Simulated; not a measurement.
## Structure search for Sc3Ta

These are results of an electronic-structure code, DFT PBE, scalar-relativistic, plane waves, PAW, not measurements. Settings: cutoff 420 eV, Γ-centred meshes spaced at most about 0.3 Å⁻¹, and about 0.25 Å⁻¹ or finer for metals (2π included), Gaussian smearing. No spin polarisation.

Formation energies are uncorrected and refer to the elements' standard structures at the same level.

Temperature and zero-point effects are left out. Larger cells and other orderings weren't all tried, so the list isn't exhaustive. Spin–orbit coupling, which can matter for Ta, is left out.

Invented guesses were relaxed alike, and ends that match in structure were merged. ΔE counts from the first row. Coordination counts all near atoms (those within 1.25 times the shortest distance at each site; a plus sign parts nearer from farther groups; a slash parts the counts of unlike sites). The ends were matched against large subsets of the Crystallography Open Database and the Materials Project, so a missing match doesn't prove that a structure is unreported.

```csv
#,reached from,type and space group,atoms,Å³/atom,coordination,ΔE (meV/atom),gap on mesh (eV),in databases
1,BaCa3 type (P6_3/mmc),"Ni3Sn (D0_19), P6_3/mmc (No. 194)",8,22.1,"Sc 12, Ta 12",0,0.00,no match
2,VPt3 type (Pm-3m),"Cu3Au (L1_2), Pm-3m (No. 221)",4,21.9,"Sc 12, Ta 12",47,0.00,no match
3,random cell,"Li3N, P6/mmm (No. 191)",4,28.6,"Sc 2/6, Ta 2+6",672,0.00,no match
4,NbF3 type (Pm-3m),"ReO3, Pm-3m (No. 221)",4,36.3,"Sc 2, Ta 6",1034,0.05,no match
5,random cell,P6/mmm (No. 191),8,42.2,"Sc 5, Ta 2",1449,0.00,no match
```

The lowest: Space group P6_3/mmc (No. 194), hexagonal, a = 6.381 Å, c = 5.019 Å. Around Sc lie 4 Ta at 3.07–3.19 Å and 8 Sc at 3.08–3.30 Å; Ta is surrounded by 12 Sc at 3.07–3.19 Å. Its energy over the elements is +0.13 eV/atom. It can't be a ground state, since the elements alone are lower. An observed structure of this formula, if there is one, may be missing.

```cif
data_structure
_symmetry_space_group_name_H-M 'P6_3/mmc'
_symmetry_Int_Tables_number 194
_cell_length_a 6.3805
_cell_length_b 6.3805
_cell_length_c 5.0190
_cell_angle_alpha 90.000
_cell_angle_beta 90.000
_cell_angle_gamma 120.000
_cell_volume 176.95
loop_
_atom_site_label
_atom_site_type_symbol
_atom_site_symmetry_multiplicity
_atom_site_Wyckoff_symbol
_atom_site_fract_x
_atom_site_fract_y
_atom_site_fract_z
_atom_site_occupancy
Sc1 Sc 6 h 0.34525 0.17263 0.75000 1
Ta1 Ta 2 d 0.66667 0.33333 0.25000 1
```

The second: Space group Pm-3m (No. 221), cubic, a = 4.444 Å. Around Sc lie 4 Ta at 3.14 Å and 8 Sc at 3.14 Å; Ta has 12 Sc at 3.14 Å. Counting all near atoms, the first and the second both have Sc 12, Ta 12. Cells relaxed within their symmetry can be saddle points.

```
Sc Ta
1.0
     4.44449    0.00000    0.00000
     0.00000    4.44449    0.00000
     0.00000    0.00000    4.44449
Sc Ta
3 1
Cartesian
  2.2222 0.0000 0.0000
  0.0000 2.2222 0.0000
  0.0000 0.0000 2.2222
  2.2222 2.2222 2.2222
```

Some structure types and database cells were kept out of the candidates from the start, so a known form may be missing.
